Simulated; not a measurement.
Input, command and steps of a relaxation.

```yaml
crystal:
  lattice:
    - [-4.91563718, -4.91563718, 0.0]
    - [0.0, 4.91563718, 4.91563718]
    - [-4.91563718, 4.91563718, -4.91563718]
  atoms:
    - { symbol: C, position: [0.1693087753, 0.327871444, 0.332343372] }
    - { symbol: C, position: [0.5014859906, 0.4965112744, 0.0007770334] }
    - { symbol: C, position: [0.3344383605, 0.6687171357, 0.6663284295] }
    - { symbol: C, position: [0.1625171527, 0.8367027453, 0.3336970991] }
    - { symbol: C, position: [0.3328815399, 0.1663443522, 0.9171200504] }
    - { symbol: C, position: [0.5029716567, 0.4975415497, 0.2522547843] }
    - { symbol: C, position: [0.8352194033, 0.6649415614, 0.9172133326] }
    - { symbol: C, position: [0.9985322501, 0.9979842461, 0.2510765749] }
    - { symbol: Si, position: [0.3304178649, 0.1646147915, 0.6655581121] }
    - { symbol: Si, position: [0.67214647, 0.3397338211, 0.3294345501] }
    - { symbol: Si, position: [0.0024706845, 0.4998882036, 0.0005798154] }
    - { symbol: Si, position: [0.8292840977, 0.66115565, 0.6702064274] }
    - { symbol: Si, position: [0.8328524918, 0.1639131865, 0.9127624004] }
    - { symbol: Si, position: [0.0021132487, 0.5002738714, 0.2490806053] }
    - { symbol: Si, position: [0.3360500515, 0.6642654049, 0.9177394594] }
    - { symbol: Si, position: [0.1591448944, 0.8346490318, 0.581242497] }
    - { symbol: Ge, position: [0.499106279, 0.9946550947, 0.0019523947] }
    - { symbol: Ge, position: [0.0034704571, 0.998390349, 0.0027884636] }
    - { symbol: Ge, position: [0.8322060836, 0.1649035654, 0.6673439336] }
    - { symbol: Ge, position: [0.6696267695, 0.8341908546, 0.335074711] }
    - { symbol: Ge, position: [0.6612504035, 0.3313952798, 0.5855695216] }
    - { symbol: Ge, position: [0.1669279766, 0.3331567845, 0.5809991218] }
    - { symbol: Ge, position: [0.6617423531, 0.8271264687, 0.5811390658] }
    - { symbol: Ge, position: [0.5014710539, 0.9984868118, 0.2440027784] }
  symmetry: { detect: false }
basis:
  ecutwfc: 420
kpoints:
  mp_grid: { grid: [2, 2, 2], shift: [0.5, 0.5, 0.5] }
hamiltonian:
  xc: pbe
scf:
  occupations: { method: gaussian, width: 0.1 }
  lower_state_search: "off"
output:
  forces: true
  stress: true
  eigenvalues: true
relax:
  adjacent_minimum: "off"
  f_tol: 0.04
  max_steps: 50
  cell: { stress_tol: 0.3 }
```

```bash
dft run input.yaml --threads 4 --pin off --max-ram 9216MiB --backend cpu --events-out ev --progress --plain --runs-dir out
```

Method: DFT PBE, scalar-relativistic, plane waves, PAW.

Of 17 frames 8 are shown, positions in Å and forces in eV/Å; the SCF threshold varies from step to step. Steps run on the plane waves of an earlier cell, with a Pulay correction in the pressure. The basis is chosen afresh for the last frame, the zero of the energies, and can be on the way; energy and pressure step there, also at an unchanged geometry.

```xyz
24
Lattice="-4.9156 -4.9156 0.0000 0.0000 4.9156 4.9156 -4.9156 4.9156 -4.9156" Properties=species:S:1:pos:R:3:forces:R:3 pbc="T T T" step=1 free_energy_over_end_meV_per_atom=657.61 pressure_GPa=13.56
C    -2.4659    2.4131   -0.0220    0.4160   -0.9420    0.6250
C    -2.4689   -0.0206    2.4369   -0.3090   -0.2950   -0.5050
C    -4.9194    4.9186    0.0117    0.4740    0.5870   -0.0940
C    -2.4392    4.9544    2.4726    0.5190    0.5120   -0.1670
C    -6.1446    3.6896   -3.6905   -0.3970    0.2180    0.8910
C    -3.7124    1.2133    1.2057    1.3860   -0.7170   -0.0400
C    -8.6143    3.6717   -1.2401    0.3500    0.0100   -0.8250
C    -6.1426    1.2315    3.6715   -1.8690   -0.4700    0.0570
Si   -4.8959    2.4566   -2.4625   -3.0150    3.0270   -3.5550
Si   -4.9234   -0.0146    0.0506    3.2270    3.1880    1.8290
Si   -0.0150    2.4480    2.4544    3.2620    2.1780    2.4580
Si   -7.3710    2.4680   -0.0445   -3.4730    3.1580   -2.6870
Si   -8.5808    1.1985   -3.6811   -1.4340    1.3380   -0.3300
Si   -1.2348    3.6732    1.2348   -5.8500   -0.0830    0.4980
Si   -6.1632    6.1247   -1.2460    1.0250   -6.1120   -0.2960
Si   -3.6395    6.1777    1.2457   -0.0900   -5.6110   -0.2190
Ge   -2.4630    2.4455    4.8798    3.9840    1.1180    4.7790
Ge   -0.0308    4.9044    4.8940   -2.5770   -2.1610   -2.3330
Ge   -7.3712    0.0002   -2.4698    0.5300   -0.4270    0.2630
Ge   -4.9387    2.4560    2.4535    0.9660   -6.6540    0.4230
Ge   -6.1289    1.2570   -1.2494    0.7910   -0.3550    0.8510
Ge   -3.6765    3.6731   -1.2183   -0.5870   -0.3260    5.8400
Ge   -6.1096    3.6696    1.2092    1.4570    3.3060   -4.3030
Ge   -3.6645    3.6426    3.7088    1.2130    5.5140   -3.1580
24
Lattice="-4.9570 -4.9280 0.0437 -0.0174 4.9017 4.9371 -4.8835 4.8982 -4.9162" Properties=species:S:1:pos:R:3:forces:R:3 pbc="T T T" step=3 free_energy_over_end_meV_per_atom=169.76 pressure_GPa=-0.45
C    -2.4780    2.2025    0.1474   -0.6450   -0.4500    0.5560
C    -2.4644   -0.0683    2.4351   -0.2840    0.3180   -1.3910
C    -4.8200    4.8574    0.0503    0.1230    0.3200   -0.0590
C    -2.4768    5.0426    2.4228    0.1370    0.8000    0.1780
C    -6.2035    3.7948   -3.5939   -0.3410    0.6000    0.8290
C    -3.4603    1.0440    1.3521    1.2780   -0.5200    0.5150
C    -8.6629    3.7835   -1.3514    0.3590    0.0440    0.0140
C    -6.4346    1.1063    3.6762   -0.2250   -0.7340   -0.5090
Si   -5.0209    2.6435   -2.6398   -0.1880    0.5820   -0.0810
Si   -4.7553    0.0805    0.2681    0.4600    0.2790    0.1760
Si    0.0312    2.5814    2.6098   -0.0660    0.4800    0.0430
Si   -7.6540    2.6459   -0.1689   -0.3800    0.8460   -0.4320
Si   -8.6936    1.2297   -3.6821   -0.2420    0.1500   -0.1760
Si   -1.4541    3.6875    1.2766   -0.2020   -0.2720    0.1470
Si   -6.0475    5.8158   -1.1918    0.3920   -0.6020    0.1470
Si   -3.7145    6.0153    1.1859   -0.1790   -0.5160   -0.1310
Ge   -2.2800    2.5074    5.0608    0.1270    0.1510    0.1200
Ge   -0.2343    4.8520    4.7890   -0.5290    0.1240   -0.4220
Ge   -7.3852   -0.1165   -2.3698    0.3230   -0.3230    0.3390
Ge   -4.8971    2.1140    2.5055    0.1060   -0.5040    0.0440
Ge   -6.0901    1.3235   -1.1505    0.1780    0.0480    0.2010
Ge   -3.6828    3.5080   -0.9338    0.0920   -0.7270    0.2150
Ge   -6.0110    3.6644    1.0843   -0.1520   -0.2940   -0.1590
Ge   -3.5687    3.8138    3.5974   -0.1430    0.1980   -0.1640
24
Lattice="-4.9985 -4.8506 0.1218 -0.1176 4.8465 5.0328 -4.7847 4.7585 -4.8272" Properties=species:S:1:pos:R:3:forces:R:3 pbc="T T T" step=6 free_energy_over_end_meV_per_atom=53.36 pressure_GPa=1.80
C    -2.6966    2.1270    0.6800    0.3150    2.0730   -0.6760
C    -2.1751    0.1119    2.1664   -0.1880    0.8280    0.1480
C    -4.8218    4.7026    0.2116   -0.0590    0.0810   -0.1280
C    -2.5678    5.0271    2.4949   -0.2100    0.0160   -0.2320
C    -6.2169    3.8624   -3.4010    0.1790   -0.2460    0.2440
C    -3.2109    1.0351    1.3944    0.4760   -1.7870    0.5370
C    -8.8147    3.7395   -1.0682   -0.8990   -0.1530    0.6500
C    -6.5569    0.8484    3.4435    0.7230    0.1270    0.1010
Si   -5.0354    2.6642   -2.5408    0.2490   -0.3720   -0.1120
Si   -4.7115    0.0778    0.4486   -0.1640    0.1470    0.0730
Si   -0.0155    2.5995    2.6801    0.1360    0.0790    0.1250
Si   -7.7763    2.7071   -0.0007    0.1510   -0.3830    0.2510
Si   -8.6730    1.1354   -3.4847    0.1090    0.0100    0.2050
Si   -1.5802    3.6010    1.3888   -0.1560   -0.2190   -0.0430
Si   -5.9507    5.6576   -1.0199   -0.2180   -0.0950   -0.3200
Si   -3.8235    5.9307    1.2768    0.2640    0.1720   -0.1680
Ge   -2.3939    2.5181    5.2232   -0.1710   -0.1650   -0.3580
Ge   -0.4309    4.8446    4.7737    0.3240   -0.0630   -0.5960
Ge   -7.3056   -0.2868   -2.0773    0.0540    0.0250   -0.0450
Ge   -4.9137    1.8577    2.6109   -0.8150   -0.2120    0.1350
Ge   -6.0937    1.3531   -0.9258   -0.1920    0.2110   -0.2040
Ge   -3.6825    3.2542   -0.6956    0.0970    0.0400    0.1170
Ge   -6.0508    3.5245    1.2870    0.0150    0.1160    0.0720
Ge   -3.7306    3.7808    3.6869   -0.0170   -0.2290    0.2240
24
Lattice="-5.0864 -4.9097 0.2527 -0.2326 4.8896 5.1071 -4.7439 4.8199 -4.8048" Properties=species:S:1:pos:R:3:forces:R:3 pbc="T T T" step=8 free_energy_over_end_meV_per_atom=11.40 pressure_GPa=0.50
C    -2.8013    2.3216    0.8432   -0.0690   -0.5020   -0.1240
C    -2.0523    0.1932    2.0885   -0.3070   -0.3520    0.4290
C    -4.9171    4.7586    0.2642    0.0630   -0.1500   -0.0090
C    -2.6802    5.0589    2.5850   -0.4180   -0.5560   -0.3660
C    -6.1950    3.8598   -3.2864    0.6360   -0.5920   -0.3810
C    -2.9798    0.9796    1.2586   -0.3770    1.1170   -0.3330
C    -9.1701    3.6577   -0.6064    0.5250   -0.6820   -0.0570
C    -6.7262    0.7741    3.6067    0.1680    0.2640    0.5310
Si   -4.9992    2.6053   -2.4975   -0.1860   -0.1370    0.0680
Si   -4.7664    0.1838    0.6042    0.1480    0.1920    0.2600
Si   -0.0965    2.5994    2.7658    0.0160   -0.0100   -0.0710
Si   -7.8928    2.6791    0.2332    0.0540   -0.1990    0.0650
Si   -8.7157    1.1888   -3.2804    0.1310    0.0900   -0.0370
Si   -1.6462    3.6671    1.5074    0.0270    0.1120   -0.0790
Si   -6.0386    5.6984   -0.9975   -0.0060    0.2950    0.0820
Si   -3.8704    5.9703    1.3357    0.0890    0.2250    0.0400
Ge   -2.5853    2.4706    5.3115   -0.1540    0.0310   -0.0380
Ge   -0.5395    4.8833    4.8604   -0.0460    0.2000    0.2380
Ge   -7.3373   -0.2911   -1.9161    0.0340    0.0070   -0.0060
Ge   -5.2983    1.8223    2.7695    0.0550    0.2320   -0.1790
Ge   -6.1753    1.4443   -0.8231   -0.1730    0.1830   -0.2940
Ge   -3.7289    3.3440   -0.6290    0.0050    0.1140    0.0540
Ge   -6.1787    3.6507    1.4297   -0.1310    0.2200    0.1650
Ge   -3.9612    3.7808    3.8510   -0.0840   -0.1030    0.0410
24
Lattice="-5.1141 -4.9312 0.2565 -0.2380 4.9127 5.0675 -4.7946 4.8683 -4.7851" Properties=species:S:1:pos:R:3:forces:R:3 pbc="T T T" step=10 free_energy_over_end_meV_per_atom=4.44 pressure_GPa=-0.51
C    -2.8147    2.3596    0.7906    0.0530   -0.6040    0.1980
C    -2.0827    0.1496    2.0695    0.0190    0.2200   -0.3410
C    -4.9687    4.8144    0.2542    0.0100   -0.0400    0.0560
C    -2.6960    5.0562    2.5711   -0.1590   -0.3030    0.0170
C    -6.2012    3.8827   -3.3290    0.0040    0.0840   -0.1980
C    -2.9814    1.0226    1.2070   -0.0770    0.2270    0.1610
C    -9.2127    3.6130   -0.5967    0.1270   -0.3550    0.0000
C    -6.7900    0.7752    3.6525    0.0730   -0.0500   -0.1080
Si   -5.0447    2.6093   -2.4941   -0.1240    0.0990   -0.0130
Si   -4.8005    0.2714    0.6375    0.0460    0.0400    0.0670
Si   -0.0843    2.5970    2.7065    0.0460    0.0770   -0.0530
Si   -7.9209    2.6621    0.2579   -0.1410    0.1440   -0.0610
Si   -8.7542    1.2254   -3.2961    0.0490   -0.0040   -0.0180
Si   -1.6580    3.6906    1.4844    0.0810    0.2620    0.0530
Si   -6.0986    5.7623   -1.0238   -0.0160   -0.0410    0.0550
Si   -3.8876    6.0056    1.3444    0.0110   -0.0040    0.0570
Ge   -2.6096    2.4853    5.2213   -0.0030   -0.0320    0.1670
Ge   -0.5010    4.8655    4.8317   -0.0380    0.0180    0.1180
Ge   -7.4198   -0.2438   -1.8866   -0.0480   -0.0030    0.0140
Ge   -5.4233    1.8795    2.7592    0.0400    0.1350   -0.0010
Ge   -6.2342    1.4863   -0.8442    0.0890   -0.0390   -0.0060
Ge   -3.7882    3.3989   -0.6357   -0.0540    0.0450   -0.0200
Ge   -6.2628    3.7522    1.4396   -0.0420    0.0440   -0.0060
Ge   -4.0545    3.7977    3.8618    0.0530    0.0790   -0.1360
24
Lattice="-5.1227 -4.9237 0.2635 -0.2367 4.8970 5.0568 -4.7909 4.8554 -4.7785" Properties=species:S:1:pos:R:3:forces:R:3 pbc="T T T" step=12 free_energy_over_end_meV_per_atom=2.13 pressure_GPa=-0.01
C    -2.7981    2.3435    0.7941   -0.0230   -0.0060   -0.0050
C    -2.0746    0.1643    2.0564    0.0190    0.0500   -0.0090
C    -4.9818    4.7958    0.2677    0.0340    0.0200    0.0620
C    -2.7021    5.0065    2.5768   -0.0190    0.0240    0.0380
C    -6.1798    3.9018   -3.3737    0.0510   -0.0130   -0.0170
C    -2.9790    1.0325    1.2326   -0.0190    0.0100   -0.0030
C    -9.2313    3.5331   -0.5867    0.0440   -0.0460    0.0290
C    -6.7734    0.7432    3.6408    0.0350   -0.0080   -0.0660
Si   -5.0538    2.6176   -2.5114   -0.0090    0.0300    0.0310
Si   -4.7980    0.2868    0.6557   -0.0040   -0.0070   -0.0480
Si   -0.0875    2.5767    2.6677   -0.0020    0.0240   -0.0530
Si   -7.9264    2.6257    0.2652   -0.0380    0.0250   -0.0400
Si   -8.7406    1.1970   -3.2917   -0.0420    0.0090   -0.0230
Si   -1.6421    3.7127    1.4583    0.0620   -0.0300    0.0090
Si   -6.1026    5.7448   -1.0148   -0.0590   -0.0570   -0.0490
Si   -3.8825    5.9780    1.3564   -0.0360   -0.0140   -0.0050
Ge   -2.6180    2.4723    5.2247   -0.0080   -0.0480    0.0360
Ge   -0.4934    4.8246    4.8208   -0.0130    0.0690    0.0310
Ge   -7.4424   -0.2489   -1.8395    0.0420   -0.0240    0.0130
Ge   -5.4425    1.9005    2.7543   -0.0330    0.0070    0.0650
Ge   -6.2205    1.4914   -0.8484    0.0470   -0.0420   -0.0050
Ge   -3.8142    3.3773   -0.6178    0.0010   -0.0050   -0.0190
Ge   -6.3032    3.7607    1.4426    0.0060    0.0460    0.0430
Ge   -4.0377    3.8017    3.8521   -0.0360   -0.0130   -0.0140
24
Lattice="-5.1185 -4.9183 0.2598 -0.2410 4.8995 5.0658 -4.7914 4.8509 -4.7762" Properties=species:S:1:pos:R:3:forces:R:3 pbc="T T T" step=15 free_energy_over_end_meV_per_atom=0.07 pressure_GPa=0.15
C    -2.8020    2.3463    0.7985    0.0020    0.0110   -0.0080
C    -2.0740    0.1674    2.0523    0.0170   -0.0070    0.0100
C    -4.9825    4.8012    0.2788   -0.0080    0.0000   -0.0040
C    -2.7073    5.0055    2.5862   -0.0130   -0.0060   -0.0150
C    -6.1747    3.9026   -3.3793    0.0070    0.0110   -0.0020
C    -2.9810    1.0347    1.2331   -0.0120   -0.0010   -0.0080
C    -9.2330    3.5304   -0.5773   -0.0040   -0.0040    0.0040
C    -6.7698    0.7453    3.6400    0.0160    0.0030    0.0190
Si   -5.0483    2.6250   -2.5109    0.0020   -0.0060    0.0050
Si   -4.7945    0.2839    0.6488   -0.0080    0.0000   -0.0060
Si   -0.0899    2.5796    2.6712    0.0010   -0.0050    0.0010
Si   -7.9210    2.6303    0.2674    0.0030   -0.0010   -0.0070
Si   -8.7433    1.1942   -3.2872   -0.0070    0.0100    0.0050
Si   -1.6419    3.7137    1.4625    0.0000    0.0070   -0.0040
Si   -6.1121    5.7369   -1.0128   -0.0100   -0.0080   -0.0040
Si   -3.8852    5.9820    1.3650    0.0030   -0.0030    0.0130
Ge   -2.6226    2.4663    5.2355    0.0040   -0.0070    0.0040
Ge   -0.4985    4.8289    4.8297   -0.0050   -0.0070    0.0000
Ge   -7.4365   -0.2462   -1.8316    0.0090    0.0000    0.0020
Ge   -5.4494    1.9087    2.7639    0.0010    0.0140   -0.0090
Ge   -6.2118    1.4964   -0.8478    0.0010   -0.0010    0.0040
Ge   -3.8180    3.3817   -0.6093    0.0000    0.0000   -0.0020
Ge   -6.3072    3.7722    1.4549    0.0020    0.0050   -0.0040
Ge   -4.0405    3.7990    3.8607   -0.0020   -0.0040    0.0040
24
Lattice="-5.1255 -4.9141 0.2680 -0.2495 4.8956 5.0720 -4.7890 4.8458 -4.7727" Properties=species:S:1:pos:R:3:forces:R:3 pbc="T T T" step=17 free_energy_over_end_meV_per_atom=0.00 pressure_GPa=0.05
C    -2.8066    2.3451    0.8005   -0.0040   -0.0170    0.0080
C    -2.0788    0.1658    2.0548    0.0060   -0.0060   -0.0080
C    -4.9896    4.7963    0.2867    0.0050    0.0030    0.0070
C    -2.7134    5.0008    2.5950    0.0130    0.0130    0.0100
C    -6.1727    3.8989   -3.3750    0.0020    0.0120    0.0080
C    -2.9865    1.0329    1.2346    0.0120    0.0270    0.0160
C    -9.2479    3.5239   -0.5570   -0.0060   -0.0060   -0.0010
C    -6.7802    0.7453    3.6562   -0.0100   -0.0090   -0.0200
Si   -5.0498    2.6194   -2.5036   -0.0020   -0.0050   -0.0020
Si   -4.8026    0.2833    0.6590    0.0020    0.0030   -0.0150
Si   -0.0973    2.5757    2.6766    0.0010    0.0130   -0.0020
Si   -7.9302    2.6263    0.2813   -0.0070   -0.0100    0.0020
Si   -8.7509    1.1966   -3.2736    0.0060   -0.0070   -0.0030
Si   -1.6473    3.7126    1.4674   -0.0020   -0.0110   -0.0030
Si   -6.1217    5.7294   -1.0046    0.0030   -0.0080    0.0090
Si   -3.8909    5.9770    1.3745   -0.0070   -0.0010   -0.0010
Ge   -2.6351    2.4599    5.2469   -0.0070    0.0000    0.0010
Ge   -0.5080    4.8231    4.8406   -0.0020    0.0050   -0.0060
Ge   -7.4407   -0.2467   -1.8228   -0.0010   -0.0090    0.0020
Ge   -5.4589    1.9074    2.7750   -0.0010   -0.0120    0.0090
Ge   -6.2184    1.4968   -0.8375    0.0020    0.0080   -0.0030
Ge   -3.8209    3.3823   -0.6051   -0.0040   -0.0010    0.0020
Ge   -6.3170    3.7712    1.4668    0.0150    0.0170   -0.0060
Ge   -4.0493    3.7971    3.8729   -0.0140    0.0020   -0.0050
```

The run took 56 s on 4 threads of Intel(R) Xeon(R) 6975P-C (Granite Rapids), with other jobs on the host, peak memory 1.1 GiB.

The k mesh is coarse.